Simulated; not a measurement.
# ThSi2 (I4_1/amd): exact exchange against the cheap answer

An exercise on one series of results from a longer session: the logs are not shown, and one member is left open.

Computed with an electronic-structure code (DFT at several levels, plane waves, PAW, unless a step's input says otherwise).

1 further run of the same task is left out (it didn't finish).

## The system as given

The structure is tetragonal, space group I4_1/amd (No. 141). The conventional cell has a = 4.119 Å, b = 4.119 Å, c = 14.395 Å, α = 90.00°, β = 90.00°, γ = 90.00°. Around Th (site symmetry -4m2) lie 12 Si at 3.15 to 3.16 Å. Around Si (site symmetry 2mm) lie 3 Si at 2.39 to 2.40 Å and 6 Th at 3.15 to 3.16 Å.

Coordinates:

```cif
data_structure
_symmetry_space_group_name_H-M 'P 1'
_symmetry_Int_Tables_number 1
_cell_length_a 7.7646
_cell_length_b 7.7646
_cell_length_c 7.7646
_cell_angle_alpha 149.238
_cell_angle_beta 149.238
_cell_angle_gamma 44.061
_cell_volume 122.11
loop_
_atom_site_label
_atom_site_type_symbol
_atom_site_fract_x
_atom_site_fract_y
_atom_site_fract_z
_atom_site_occupancy
Th1 Th 0.00000 0.00000 0.00000 1
Th2 Th 0.75000 0.25000 0.50000 1
Si1 Si 0.41681 0.41681 0.00000 1
Si2 Si 0.16681 0.66681 0.50000 1
Si3 Si 0.33319 0.83319 0.50000 1
Si4 Si 0.58319 0.58319 0.00000 1
```

At PBE, an earlier run found 1.11 GPa for this cell of 20.352 Å³/atom (8×8×8 mesh), no gap.

All runs below keep this geometry.

Levels to run, all on a 6×6×6 mesh: PBE; HSE06 form (screening 0.15 Å⁻¹); PBE0 form (fraction 0.15); PBE0 + D4; PBE0. Hardware: 8 threads of Arm Neoverse V1, shared host.

The first run:

input.yaml reads:

```yaml
crystal:
  lattice:
    - [-2.0594592618, 2.0594592618, 7.1976701773]
    - [2.0594592618, -2.0594592618, 7.1976701773]
    - [2.0594592618, 2.0594592618, -7.1976701773]
  atoms:
    - { symbol: Th, position: [0.0, 0.0, 0.0] }
    - { symbol: Th, position: [0.75, 0.25, 0.5] }
    - { symbol: Si, position: [0.4168105008, 0.4168105008, 0.0] }
    - { symbol: Si, position: [0.1668105008, 0.6668105008, 0.5] }
    - { symbol: Si, position: [0.3331894992, 0.8331894992, 0.5] }
    - { symbol: Si, position: [0.5831894992, 0.5831894992, 0.0] }
basis:
  ecutwfc: 420
  ecutrho_ratio: 4
kpoints:
  mp_grid: { grid: [6, 6, 6] }
hamiltonian:
  xc: pbe
scf:
  occupations: { method: gaussian, width: 0.05 }
output:
  forces: true
  stress: true
  eigenvalues: true
  populations: true
  hubbard: { sites: [{ species: Th, l: f }] }
  write_density: true
  write_potential: true
  elf: true
  volumetric_format: npy
```

Command:

```sh
dft run input.yaml --threads 8 --pin off --max-ram 12288MiB --backend cpu --events-out ev --progress --plain --runs-dir out
```

Steps of the session up to this table: PBE; HSE06 form (screening 0.15 Å⁻¹); PBE0 form (fraction 0.15); PBE0 + D4; PBE0.

One table of the session follows, with a row left open; its other results are not shown here.

It belongs to the step «The sweep». 

```
                          level  pressure (GPa)
                            PBE             1.0
HSE06 form (screening 0.15 Å⁻¹)            -0.3
      PBE0 form (fraction 0.15)               ?
                      PBE0 + D4            -3.9
                           PBE0            -0.3
```

Q: Estimate the row for PBE0 form (fraction 0.15) from the others.

**Answer.** pressure (GPa): 0.2. In the column «pressure (GPa)» it lies between PBE0 (-0.3) and PBE (1.0).

To keep in mind: «metal» means no gap on the mesh; bands that overlap can still move apart without opening one. Gaps are over this coarse mesh alone, and total energies of different levels can't be compared. The program warned that the SCF threshold is loose for the stress of this hybrid run. For a metal under a hybrid functional this mesh is coarse. Warnings in the runs' records: filled band counts differ across k points, stress scf threshold loose, stress exchange threshold loose.

Run times: 6 timed runs behind this (inputs of 6 atoms) took 1.8 s to 2.2 min of wall time each (median 83 s), on 8 threads of Arm Neoverse V1. For example: PBE single point, 1.8 s; PBE fixed-volume relaxation, 8.2 s; PBE0 single point, 2.2 min. The times give a sense of scale, and aren't a controlled comparison. The machines were shared, so the times are rough. The program was a development build.
